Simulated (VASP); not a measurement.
# CdS: RPA pressure from two volumes

CdS, Fm-3m (no. 225), 2 atoms in the cell. PBE, RPA total energies; PAW potentials Cd_GW, S_GW (PBE set).

k mesh of the exchange step: 10 × 10 × 10; Volumes (share of the given one): 0.97, 1.03; Procedure: DFT and exact exchange, then all-in-one ACFDT.

## Input

INCAR.step1:
```
SYSTEM = CdS
ISMEAR = 0 ; SIGMA = 0.05
EDIFF = 1E-8 ; PREC = Accurate
LASPH = .TRUE. ; LREAL = .FALSE.
LCHARG = .FALSE. ; ENCUT = 400
GGA = PE ; LWAVE = .TRUE.
ALGO = Normal ; KPAR = 4
```

INCAR.step2:
```
SYSTEM = CdS
ISMEAR = 0 ; SIGMA = 0.05
EDIFF = 1E-8 ; PREC = Accurate
LASPH = .TRUE. ; LREAL = .FALSE.
LCHARG = .FALSE. ; ENCUT = 400
GGA = PE ; ALGO = Eigenval
NELM = 1 ; LWAVE = .FALSE.
PRECFOCK = Normal ; LHFCALC = .TRUE.
AEXX = 1.0 ; ALDAC = 0.0
AGGAC = 0.0 ; HFRCUT = -1
KPAR = 4
```

INCAR.step3:
```
SYSTEM = CdS
ISMEAR = 0 ; SIGMA = 0.05
EDIFF = 1E-8 ; PREC = Accurate
LASPH = .TRUE. ; LREAL = .FALSE.
LCHARG = .FALSE. ; ENCUT = 400
GGA = PE ; ALGO = ACFDT
NOMEGA = 16 ; LWAVE = .FALSE.
PRECFOCK = Normal ; ESF_SPLINES = .TRUE.
```

KPOINTS.step1:
```
Automatic mesh
0
Gamma
  10 10 10
  0 0 0
```

KPOINTS.step3:
```
Automatic mesh
0
Gamma
  3 3 3
  0 0 0
```

POSCAR.step1:
```
CdS
1.0
    0.0000000000      2.7254315530      2.7254315530
    2.7254315530      0.0000000000      2.7254315530
    2.7254315530      2.7254315530      0.0000000000
Cd S
1 1
Direct
    0.0000000000      0.0000000000      0.0000000000
    0.5000000000      0.5000000000      0.5000000000
```

POSCAR.step4:
```
CdS
1.0
    0.0000000000      2.7805056145      2.7805056145
    2.7805056145      0.0000000000      2.7805056145
    2.7805056145      2.7805056145      0.0000000000
Cd S
1 1
Direct
    0.0000000000      0.0000000000      0.0000000000
    0.5000000000      0.5000000000      0.5000000000
```

Commands (each step's output is kept before the next begins):
```
cat potpaw_PBE.64/Cd_GW/POTCAR potpaw_PBE.64/S_GW/POTCAR > POTCAR
cp INCAR.step1 INCAR
cp KPOINTS.step1 KPOINTS
cp POSCAR.step1 POSCAR
mpirun -np 4 vasp_std > vasp.out
cp INCAR.step2 INCAR
mpirun -np 4 vasp_std > vasp.out
rm WAVECAR CHG
cp INCAR.step3 INCAR
cp KPOINTS.step3 KPOINTS
mpirun -np 4 vasp_std > vasp.out
rm WAVECAR CHG
cp INCAR.step1 INCAR
cp KPOINTS.step1 KPOINTS
cp POSCAR.step4 POSCAR
mpirun -np 4 vasp_std > vasp.out
cp INCAR.step2 INCAR
mpirun -np 4 vasp_std > vasp.out
rm WAVECAR CHG
cp INCAR.step3 INCAR
cp KPOINTS.step3 KPOINTS
mpirun -np 4 vasp_std > vasp.out
```

## Result

- RPA pressure (GPa): -3.2
- Volumes (Å³/atom): 20.244, 21.497
- Energy, smaller less larger volume (meV/atom): -25.2
- Pressure with exact exchange and no correlation (GPa): 3.1
- Pressure from correlation alone (GPa): -6.3
- Pressure in PBE (GPa): -0.4

The pressure is the energy difference between the two volumes (0.97 and 1.03 of the given one) over their difference.

Limits: this is another structure than the stable one of the compound.

VASP 6.6.1 took 2040 s on 4 cores (Intel Xeon Platinum 8488C (Sapphire Rapids)), a shared host.
